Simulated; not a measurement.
**A free layer of SiS2**

The task here is to estimate one member of a computed series from the others.

Method: DFT PBE+D3(BJ), scalar-relativistic, plane waves, PAW.

2 further runs of the same task are left out: 2 set aside as unsound or not needed.

**The structure to begin with**

Symmetry: P-6m2, No. 187, hexagonal system. Conventional cell: a = 3.216 Å, b = 3.216 Å, c = 32.000 Å, α = 90.00°, β = 90.00°, γ = 120.00°. Si (site symmetry -6m2) is surrounded by 6 S at 2.36 Å. Around S (site symmetry 3m) lie 3 Si at 2.36 Å.

Coordinates:

```
Si S
1.0
     3.21643    0.00000    0.00000
    -1.60822    2.78551    0.00000
     0.00000    0.00000   32.00000
Si S
1 2
Direct
  0.00000 0.00000 0.50000
  0.33333 0.66667 0.54546
  0.33333 0.66667 0.45454
```

The sheet was relaxed beforehand at this level: -2440.9689 eV a cell, gap on the mesh 0.13 eV (a mesh can miss band crossings, so it may be none).

Set-up of the first run:

Along c the cell is not periodic, so the sheet has no images above or below.

input.yaml reads:

```yaml
crystal:
  lattice:
    - [3.2164306372, 0.0, 0.0]
    - [-1.6082153186, 2.7855106414, 0.0]
    - [0.0, 0.0, 32.0]
  atoms:
    - { symbol: Si, position: [0.0, 0.0, 0.5] }
    - { symbol: S, position: [0.3333333333, 0.6666666667, 0.5454562487] }
    - { symbol: S, position: [0.3333333333, 0.6666666667, 0.4545437513] }
  periodic: [true, true, false]
basis:
  ecutwfc: 420
kpoints:
  mp_grid: { grid: [12, 12, 1] }
  band_path:
    path:
      - [0, 0, 0]
      - [0.5, 0, 0]
      - [0.333333333333, 0.333333333333, 0]
      - [0, 0, 0]
    npoints: 16
hamiltonian:
  xc: pbe
  dispersion: d3bj
scf:
  occupations: { method: gaussian, width: 0.01 }
output:
  forces: true
  stress: true
  eigenvalues: true
  populations: true
  dos: { projected: true, de: 0.02, nscf_kmesh: { grid: [24, 24, 1] } }
  bader: true
```

Among the steps run: Bands, density of states and charges of the sheet; Biaxial strain: +2 %; Biaxial strain: -2 %; Biaxial strain: +4 %; -4 % Biaxial strain; +7 % Biaxial strain.

One table of the session follows, with a row left open; its other results are not shown here.

| strain (%) | energy (meV/cell) | thickness (Å) |
| --- | --- | --- |
| -4 | 158.2 | 2.921 |
| -2 | 39.0 | 2.915 |
| 0 | 0.0 | 2.909 |
| +2 | ? | ? |
| +4 | 136.8 | 2.917 |
| +7 | 387.5 | 2.927 |

Estimate the missing values for strain (%) = +2.

Worked estimate for «energy (meV/cell)». A straight line through the neighbours (0, 0.0) and (4, 136.8) gives 0.0 + (136.8 − 0.0) × (2 − 0) / (4 − 0) = 68.4; a parabola fitted to 4 rows on both sides gives 38.1.

**Answer.** energy (meV/cell): 36.1; thickness (Å): 2.912. In «energy (meV/cell)» the line misses by +32.3 and the parabola by +2.0.

Limits of these values: A small gap on a finite set of k points may hide a crossing between them. Spin polarisation is off in the runs that give these values; a magnetic solution could lie lower. Warnings in the runs' records: stress scf threshold loose.

Run times: 8 of the runs behind this (inputs of 3 atoms) needed 24 to 77 s of wall time each (median 30 s), on one thread (processor not recorded). Among them: PBE+D3(BJ) relaxation (5 runs), 24 to 32 s each; PBE+D3(BJ) cell relaxation, 30 s; PBE+D3(BJ) single point, 77 s. This isn't a like-for-like benchmark. The program was a development build.
